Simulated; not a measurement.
Level of theory: DFT PBE, scalar-relativistic, plane waves, PAW. All cells share a 420 eV cutoff and Γ-centred k meshes spaced at most about 0.3 Å⁻¹ (2π included). Collinear spin in cells that started with moments and kept them past the coarse steps, no spin elsewhere.

Temperature and zero-point effects are left out. All come from trial cells, and lower structures may exist.

**Question.** These unrelaxed guesses for MnF2 are each relaxed within their symmetry. Order them by the energy at which they end, lowest first.
1.

Space group Fm-3m (No. 225). a = 5.249 Å, b = 5.249 Å, c = 5.249 Å, α = 90.00°, β = 90.00°, γ = 90.00°
```json
{"atom": "Mn", "site": "4a", "symmetry": "m-3m", "x": "0.0000", "y": "0.0000", "z": "0.0000"}
{"atom": "F", "site": "8c", "symmetry": "-43m", "x": "0.2500", "y": "0.7500", "z": "0.7500"}
```

2.

Space group P4/mmm (No. 123). a = 3.260 Å, b = 3.260 Å, c = 3.807 Å, α = 90.00°, β = 90.00°, γ = 90.00°
| atom | site | symmetry | x | y | z |
| --- | --- | --- | --- | --- | --- |
| Mn | 1a | 4/mmm | 0.0000 | 0.0000 | 0.0000 |
| F | 1c | 4/mmm | 0.5000 | 0.5000 | 0.0000 |
| F | 1b | 4/mmm | 0.0000 | 0.0000 | 0.5000 |

3.

Space group P3m1 (No. 156). a = 2.730 Å, b = 2.730 Å, c = 6.164 Å, α = 90.00°, β = 90.00°, γ = 120.00°
```
atom  site  symmetry       x       y       z
  Mn    1b       3m. 0.3333  0.6667  0.5286
   F    1a       3m. 0.0000  0.0000  0.8235
   F    1c       3m. 0.6667  0.3333  0.8299
```

4.

Space group P6/mmm (No. 191). a = 3.229 Å, b = 3.229 Å, c = 3.445 Å, α = 90.00°, β = 90.00°, γ = 120.00°
| atom | site | symmetry | x | y | z |
| --- | --- | --- | --- | --- | --- |
| Mn | 1a | 6/mmm | 0.0000 | 0.0000 | 0.0000 |
| F | 2d | -6m2 | 0.3333 | 0.6667 | 0.5000 |

**Answer.** 1 (ends in Fm-3m, fluorite type, 0 meV/atom), 3 (ends in P-3m1, cadmium iodide type, 14 meV/atom), 2 (ends in P4/mmm, 72 meV/atom), 4 (ends in P6/mmm, 0.95 eV/atom).

Weakly bound directions are ill-defined at this level, which has no dispersion term (P-3m1), and this can change margins and order among such cells. No Hubbard U is applied to the 3d shell of Mn. Another magnetic order may lie lower. Cells relaxed within their symmetry can be saddle points. The part of the Crystallography Open Database at hand lists MnF2 in space groups No. 111, 136; no cell shown has one of them. Some structure types and database cells were kept out of the candidates from the start, so a known form may be missing.

Timing: 4 of the runs behind this (PBE cell relaxation; inputs of 3 atoms) took 19 to 94 s of wall time each, on one thread of AMD EPYC 7R43 (Zen 3). Launch command: `dft run input.yaml --threads 1 --pin off --max-ram 2560MiB --backend cpu --events-out ev --progress --plain --runs-dir out`. The hosts were shared with other jobs. The program was a development build.
